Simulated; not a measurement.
fluorite-structured AcCl2

Level of theory: DFT, PBE, scalar-relativistic, no spin polarisation; plane waves to 600 eV with PAW datasets, Γ-centred 8×8×8 mesh, 0.05 eV Gaussian smearing; PAW files: the program's generated set soft_2.

```cif
data_structure
_symmetry_space_group_name_H-M 'P 1'
_symmetry_Int_Tables_number 1
_cell_length_a 5.0382
_cell_length_b 5.0382
_cell_length_c 5.0382
_cell_angle_alpha 60.000
_cell_angle_beta 60.000
_cell_angle_gamma 60.000
_cell_volume 90.43
loop_
_atom_site_label
_atom_site_type_symbol
_atom_site_fract_x
_atom_site_fract_y
_atom_site_fract_z
_atom_site_occupancy
Ac1 Ac 0.00000 0.00000 0.00000 1
Cl1 Cl 0.25000 0.25000 0.25000 1
Cl2 Cl 0.75000 0.75000 0.75000 1
```

This is a trial structure made by placing the elements on a prototype's sites, so it needn't be the stable form.

The geometry was relaxed with PBE and stays fixed; the gap of the first row includes a band path, the others are on their meshes. A negative pressure means that the level wants a smaller cell.

```json
{"level": "PBE", "k-mesh": "8×8×8", "gap (eV)": "metal", "P (GPa)": "0.0", "f electrons (Löwdin)": "0.47", "rough cost (core-min)": "–"}
```

Q: What do the gap and the pressure become under PBEsol (8×8×8)?

A: Gap zero (metallic), pressure -2.5 GPa; cost roughly 3 core-seconds.

Q: What do the gap and the pressure become under PBE with spin–orbit coupling (8×8×8)?

A: Gap zero (metallic), pressure 0.0 GPa; cost of the order of 17 core-seconds.

Q: And under r²SCAN (8×8×8): gap, pressure?

A: Gap zero (metallic), pressure -0.5 GPa; cost roughly 6 core-seconds.

Q: Give the gap and the pressure for LDA (8×8×8).

A: Gap zero (metallic), pressure -3.9 GPa; cost roughly 2.9 core-seconds.

**Why the levels differ.**

To first order a pressure P at this geometry moves the equilibrium volume by ΔV/V ≈ P/B0, with B0 = 43 GPa from PBE's equation of state: r²SCAN −0.49/43.3 = −1.1 %, about 29.8 Å³/atom; PBEsol −2.49/43.3 = −5.7 %, about 28.4 Å³/atom; LDA −3.93/43.3 = −9.1 %, about 27.4 Å³/atom (from 30.14). These are estimates, not relaxations, and those over 6 % overshoot where the cell shrinks, since it stiffens.

The pressures rise from LDA over PBEsol to PBE. The gradient terms favour an uneven density and so weaken the binding; PBEsol's are smaller than PBE's, and LDA has none.

The cell is a metal with an odd number of electrons, and spin polarisation wasn't tried.

Pressures are a third of the stress tensor's trace; costs are rough, on shared cores.
